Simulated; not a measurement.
The elements of this relaxed trial crystal are hidden behind letters.

```
lattice vectors (Å)
  -1.5817    5.0003    2.3739
   1.5817   -5.0003    2.3739
   1.5817    5.0003   -2.3739
fractional positions
X 0.6658 0.0018 0.6640
X 0.3378 0.0018 0.3360
Z 0.9074 0.6964 0.2110
Z 0.4854 0.6964 0.7890
Z 0.3536 0.8536 0.5000
```

Level of theory: DFT PBE, scalar-relativistic, plane waves, PAW. Cutoff 420 eV, Γ-centred 10×10×10 mesh (5-atom cell), Gaussian smearing of 0.02 eV, no spin polarisation.

| Item | Value |
| --- | --- |
| Space group | Imm2 (No. 44) |
| Conventional cell | a = 3.163 Å, b = 10.001 Å, c = 4.748 Å |
| Volume per atom | 15.02 Å³ |
| Density | 4.14 g/cm³ |
| Energy over the elements | −1.747 eV/atom |
| Gap on the 10×10×10 mesh of the 5-atom cell | 1.62 eV |

Energies are uncorrected and count from the elements' standard states at the same level.

Task: X is a p-block element of period 4 and Z is a p-block element of period 2. Which elements are they?

Result: X = Ga, Z = O, so the formula is Ga2O3. Density times volume gives a mean mass of 4.14 × 15.02/1.6605 = 37.4 u per atom, and this set has 37.5 u. Ga has 4 O at 1.78–1.92 Å; around O on a site of symmetry m lie 3 Ga at 1.89–1.92 Å; O on a site of symmetry mm2 is surrounded by 2 Ga at 1.78 Å. Other sets within the hints have nearly the same mass, so mass alone doesn't settle it; this one was computed.

Kohn–Sham gaps at this level usually fall short of measured ones. Symmetry constrained the relaxation, so the result can be a saddle point.

Wall-clock times with 5 atoms in the input, where recorded: PBE single point, 5.5 s; PBE cell relaxation (2 runs), 56 s to 3.1 min each. They ran on one thread of Intel Xeon Platinum 8488C (Sapphire Rapids). Launch command: `dft run input.yaml --threads 1 --pin off --max-ram 2560MiB --backend cpu --events-out ev --progress --plain --runs-dir out`. Each time covers all that its run computed. The hosts were shared, so the times are rough. The program was a development build.
